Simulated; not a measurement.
Relaxation: Mg₂Cu₃O₆

input.yaml:

```yaml
crystal:
  lattice:
    - [4.050234, 0.013667, -0.01403]
    - [0.031946, 9.47267, 0.065781]
    - [-0.011189, 0.022443, 3.281967]
  atoms:
    - { symbol: Mg, position: [0.241028, 0.251907, 0.367622] }
    - { symbol: Mg, position: [0.730423, 0.745179, 0.634285] }
    - { symbol: Cu, position: [0.767244, 0.085137, 0.833607], spin: 1.0 }
    - { symbol: Cu, position: [0.741651, 0.410001, 0.827422], spin: 1.0 }
    - { symbol: Cu, position: [0.24094, 0.914393, 0.181726], spin: 1.0 }
    - { symbol: O, position: [0.752869, 0.249747, 0.438878] }
    - { symbol: O, position: [0.256289, 0.753811, 0.551522] }
    - { symbol: O, position: [0.2497, 0.086947, 0.864798] }
    - { symbol: O, position: [0.242953, 0.403319, 0.860564] }
    - { symbol: O, position: [0.759217, 0.911698, 0.148958] }
    - { symbol: O, position: [0.735119, 0.590918, 0.139078] }
kpoints:
  mp_grid: { grid: [5, 2, 6], shift: [0.5, 0.5, 0.5] }
magnetization:
  spin_polarized: true
scf:
  occupations: { method: fermi_dirac }
  lower_state_search: "off"
hamiltonian:
  pseudopotentials: { kind: paw }
  xc: r2scan
  hubbard:
    projectors: all-electron-ortho-atomic
    sites: [{ species: Cu, l: d, u_eff: 1.69 }]
basis:
  ecutwfc: 500
  fft_grid_basis: typed
relax:
  max_steps: 40
  cell: { p_target: 0.0 }
  f_tol: 0.03
output:
  forces: true
  stress: true
  eigenvalues: true
  populations: true
  elf: true
  write_potential: true
  volumetric_format: npy
  dos:
    e_range: [-12, 8]
    de: 0.05
    projected: { site_lists: { Cu: [Cu], Mg: [Mg], O: [O] } }
  bader: false
checkpoint:
  read: saved_state
```

Run with:

```bash
dft run input.yaml --threads 2 --pin off --max-ram 4096MiB --backend cpu --events-out ev --progress --plain --runs-dir out
```

Origin of the cell: a cell with a point defect, so it need not be a known compound.

The smearing width isn't typed, so it takes its default of 0.1 eV.

The saved state is a converged single point of the same cell. Its moments changed on the way.

Steps («new basis» is an SCF on plane waves selected anew at the same cell):

```json
{"step": "1", "ΔF (meV/atom)": "0.0", "max force component (eV/Å)": "1.733", "P (GPa)": "-11.58", "volume (Å³)": "125.91", "SCF iterations": "18", "step was": "accepted"}
{"step": "2", "ΔF (meV/atom)": "-65.5", "max force component (eV/Å)": "0.981", "P (GPa)": "-6.89", "volume (Å³)": "120.30", "SCF iterations": "17", "step was": "accepted"}
{"step": "3", "ΔF (meV/atom)": "-104.3", "max force component (eV/Å)": "0.554", "P (GPa)": "3.49", "volume (Å³)": "112.16", "SCF iterations": "18", "step was": "accepted"}
{"step": "4", "ΔF (meV/atom)": "-112.2", "max force component (eV/Å)": "0.497", "P (GPa)": "0.86", "volume (Å³)": "114.92", "SCF iterations": "20", "step was": "accepted"}
{"step": "5", "ΔF (meV/atom)": "-115.9", "max force component (eV/Å)": "0.275", "P (GPa)": "0.29", "volume (Å³)": "116.19", "SCF iterations": "18", "step was": "accepted"}
{"step": "6", "ΔF (meV/atom)": "-117.3", "max force component (eV/Å)": "0.081", "P (GPa)": "0.18", "volume (Å³)": "116.80", "SCF iterations": "17", "step was": "accepted"}
{"step": "7", "ΔF (meV/atom)": "-117.4", "max force component (eV/Å)": "0.061", "P (GPa)": "-0.06", "volume (Å³)": "116.80", "SCF iterations": "15", "step was": "accepted"}
{"step": "8", "ΔF (meV/atom)": "-117.5", "max force component (eV/Å)": "0.020", "P (GPa)": "0.06", "volume (Å³)": "116.82", "SCF iterations": "14", "step was": "accepted"}
{"step": "9", "ΔF (meV/atom)": "-117.5", "max force component (eV/Å)": "0.011", "P (GPa)": "0.01", "volume (Å³)": "116.84", "SCF iterations": "16", "step was": "accepted"}
{"step": "10", "ΔF (meV/atom)": "-116.9", "max force component (eV/Å)": "0.011", "P (GPa)": "0.03", "volume (Å³)": "116.84", "SCF iterations": "16", "step was": "new basis"}
{"step": "11", "ΔF (meV/atom)": "-116.9", "max force component (eV/Å)": "0.003", "P (GPa)": "0.00", "volume (Å³)": "116.86", "SCF iterations": "13", "step was": "accepted"}
{"step": "12", "ΔF (meV/atom)": "-116.9", "max force component (eV/Å)": "0.003", "P (GPa)": "0.00", "volume (Å³)": "116.86", "SCF iterations": "9", "step was": "new basis"}
```

Step 1, with forces in eV/Å:

```xyz
11
Lattice="4.050 0.014 -0.014 0.032 9.473 0.066 -0.011 0.022 3.282" Properties=species:S:1:pos:R:3:forces:R:3 pbc="T T T" step=1
Mg    0.980    2.398    1.220    0.559    0.890   -0.130
Mg    2.975    7.083    2.120    1.079   -0.729    0.028
Cu    3.101    0.836    2.731   -0.836    0.486   -0.605
Cu    3.008    3.913    2.732    0.020    1.279    0.155
Cu    1.003    8.669    0.653    0.768   -1.122    0.351
O     3.052    2.386    1.446   -0.471   -0.208    0.865
O     1.056    7.156    1.856   -1.089    1.733   -0.410
O     1.004    0.846    2.840    0.387    0.176    0.432
O     0.987    3.843    2.847    0.011   -1.572    0.033
O     3.102    8.650    0.538   -0.556   -0.405   -0.035
O     2.995    5.611    0.485    0.127   -0.527   -0.683
```

Step 2, with forces in eV/Å:

```xyz
11
Lattice="3.987 0.007 -0.003 0.017 9.336 0.026 -0.002 0.009 3.232" Properties=species:S:1:pos:R:3:forces:R:3 pbc="T T T" step=2
Mg    0.973    2.367    1.184    0.377    0.612   -0.163
Mg    2.947    6.933    2.075    0.773   -0.433    0.001
Cu    3.010    0.798    2.670   -0.563    0.441   -0.509
Cu    2.980    3.882    2.664    0.017    0.876    0.228
Cu    0.979    8.531    0.602    0.590   -0.813    0.226
O     2.994    2.343    1.431   -0.344   -0.132    0.668
O     1.019    7.130    1.858   -0.737    0.981   -0.251
O     0.968    0.834    2.800    0.468    0.016    0.371
O     0.991    3.707    2.794   -0.027   -0.875   -0.030
O     3.024    8.487    0.492   -0.523   -0.228   -0.009
O     2.987    5.521    0.456   -0.030   -0.444   -0.531
```

Step 3, with forces in eV/Å:

```xyz
11
Lattice="3.872 -0.019 -0.001 -0.046 9.251 -0.159 -0.001 -0.055 3.132" Properties=species:S:1:pos:R:3:forces:R:3 pbc="T T T" step=3
Mg    0.952    2.360    1.110   -0.161   -0.219   -0.305
Mg    2.858    6.750    1.841   -0.239   -0.554    0.030
Cu    2.880    0.716    2.534    0.277    0.032   -0.127
Cu    2.878    3.861    2.526    0.077   -0.465   -0.118
Cu    0.922    8.381    0.379   -0.282    0.107   -0.201
O     2.877    2.283    1.422    0.209   -0.007    0.246
O     0.907    7.123    1.681    0.217    0.011    0.187
O     0.964    0.756    2.740   -0.291   -0.113    0.177
O     0.948    3.538    2.683   -0.073    0.513    0.000
O     2.842    8.334    0.264    0.228    0.178    0.033
O     2.859    5.452    0.271    0.037    0.517    0.077
```

Step 4, with forces in eV/Å:

```xyz
11
Lattice="3.835 -0.006 0.002 -0.015 9.288 -0.293 0.002 -0.102 3.229" Properties=species:S:1:pos:R:3:forces:R:3 pbc="T T T" step=4
Mg    0.947    2.458    0.969    0.052   -0.294    0.211
Mg    2.838    6.606    1.816    0.051    0.104    0.033
Cu    2.864    0.664    2.583   -0.001   -0.206    0.075
Cu    2.877    3.803    2.566   -0.024    0.497    0.071
Cu    0.926    8.402    0.298   -0.006   -0.046    0.097
O     2.866    2.238    1.512    0.022    0.001   -0.222
O     0.924    7.175    1.661   -0.009   -0.010   -0.016
O     0.946    0.695    2.914    0.003    0.098   -0.077
O     0.960    3.595    2.636   -0.051   -0.326    0.012
O     2.843    8.434    0.178   -0.006    0.102   -0.117
O     2.871    5.484    0.178   -0.032    0.080   -0.067
```

Step 5, with forces in eV/Å:

```xyz
11
Lattice="3.845 -0.007 -0.006 -0.019 9.362 -0.351 -0.004 -0.122 3.232" Properties=species:S:1:pos:R:3:forces:R:3 pbc="T T T" step=5
Mg    0.951    2.351    1.073   -0.049    0.122    0.025
Mg    2.850    6.710    1.740   -0.024   -0.126   -0.072
Cu    2.873    0.653    2.573   -0.010    0.122   -0.061
Cu    2.858    3.849    2.584    0.035   -0.171    0.113
Cu    0.933    8.466    0.193   -0.023    0.019   -0.074
O     2.873    2.256    1.529   -0.075   -0.133   -0.011
O     0.926    7.239    1.560    0.040    0.113   -0.032
O     0.951    0.696    2.871   -0.013   -0.107    0.033
O     0.934    3.504    2.740    0.100    0.275   -0.054
O     2.855    8.507    0.026    0.009   -0.069    0.152
O     2.854    5.599    0.083    0.009   -0.046   -0.020
```

Step 6, with forces in eV/Å:

```xyz
11
Lattice="3.832 -0.002 0.000 -0.008 9.412 -0.396 0.001 -0.137 3.244" Properties=species:S:1:pos:R:3:forces:R:3 pbc="T T T" step=6
Mg    0.948    2.389    1.071    0.009   -0.043   -0.019
Mg    2.852    6.702    1.654    0.006    0.028    0.000
Cu    2.863    0.643    2.597    0.005   -0.039   -0.004
Cu    2.867    3.835    2.608   -0.009    0.075   -0.075
Cu    0.936    8.518    0.156    0.013   -0.039    0.019
O     2.864    2.239    1.548    0.004   -0.053    0.051
O     0.937    7.293    1.518   -0.005    0.007    0.022
O     0.947    0.675    2.906    0.000    0.081   -0.008
O     0.951    3.533    2.748   -0.021   -0.040   -0.008
O     2.852    8.575    0.037   -0.007    0.015   -0.047
O     2.859    5.637   -0.009    0.005    0.009    0.069
```

Step 7, with forces in eV/Å:

```xyz
11
Lattice="3.833 0.000 -0.001 -0.003 9.410 -0.385 0.001 -0.134 3.244" Properties=species:S:1:pos:R:3:forces:R:3 pbc="T T T" step=7
Mg    0.947    2.383    1.069    0.000    0.009    0.000
Mg    2.860    6.698    1.675    0.001    0.029    0.032
Cu    2.864    0.648    2.594    0.000   -0.008    0.003
Cu    2.864    3.846    2.599   -0.001    0.024    0.009
Cu    0.944    8.505    0.153    0.000    0.016    0.061
O     2.864    2.244    1.550   -0.001   -0.033    0.008
O     0.944    7.302    1.546    0.000    0.016   -0.061
O     0.947    0.692    2.902    0.000   -0.046   -0.011
O     0.947    3.534    2.743    0.000    0.002    0.000
O     2.860    8.577    0.036    0.000   -0.001   -0.021
O     2.862    5.633    0.017    0.000   -0.008   -0.021
```

Step 8, with forces in eV/Å:

```xyz
11
Lattice="3.830 0.000 -0.001 -0.002 9.424 -0.384 0.001 -0.133 3.242" Properties=species:S:1:pos:R:3:forces:R:3 pbc="T T T" step=8
Mg    0.946    2.390    1.066    0.000   -0.004    0.001
Mg    2.859    6.715    1.680    0.000   -0.005    0.002
Cu    2.861    0.645    2.590    0.000    0.019    0.007
Cu    2.861    3.854    2.599    0.000   -0.017    0.002
Cu    0.944    8.526    0.164    0.000   -0.002    0.001
O     2.861    2.245    1.555    0.000    0.002   -0.017
O     0.944    7.308    1.535    0.000    0.009    0.002
O     0.946    0.687    2.901    0.000    0.000    0.008
O     0.946    3.540    2.741   -0.001    0.004   -0.006
O     2.859    8.588    0.033    0.000   -0.020   -0.003
O     2.860    5.640    0.019    0.001    0.014    0.004
```

Step 12, with forces in eV/Å:

```xyz
11
Lattice="3.832 0.001 -0.001 -0.002 9.421 -0.385 0.001 -0.134 3.243" Properties=species:S:1:pos:R:3:forces:R:3 pbc="T T T" step=12
Mg    0.946    2.390    1.066    0.000   -0.003   -0.001
Mg    2.862    6.715    1.682    0.000   -0.001    0.000
Cu    2.863    0.647    2.593    0.000    0.002    0.001
Cu    2.862    3.852    2.599    0.000    0.000   -0.001
Cu    0.945    8.523    0.163    0.000    0.001   -0.001
O     2.862    2.245    1.552    0.000    0.001    0.000
O     0.946    7.306    1.534    0.000   -0.001   -0.001
O     0.947    0.686    2.903    0.000   -0.001    0.001
O     0.946    3.539    2.740    0.000    0.002    0.000
O     2.861    8.580    0.028    0.000    0.001    0.000
O     2.861    5.639    0.021    0.000    0.001    0.001
```

```yaml
Free_energy_lowered_by: 116.9 meV/atom
Volume_change: -7.19 %
Final_pressure: 0.00 GPa
Relaxation_steps_listed: 12
Site_moments_at_the_end_small_spheres_which_read_low: Cu3 +0.6, Cu5 +0.4 μB
Total_moment: 2.17 μB
```

Caveats: the k mesh is coarse if the cell is a metal; the magnetic state was chosen at the start cell and may not be the lowest after relaxing.

Time: 17 min on 2 threads of Intel(R) Xeon(R) Platinum 8375C CPU @ 2.90GHz (Ice Lake), with other jobs on the host, peak memory 1.1 GiB, from a saved density.
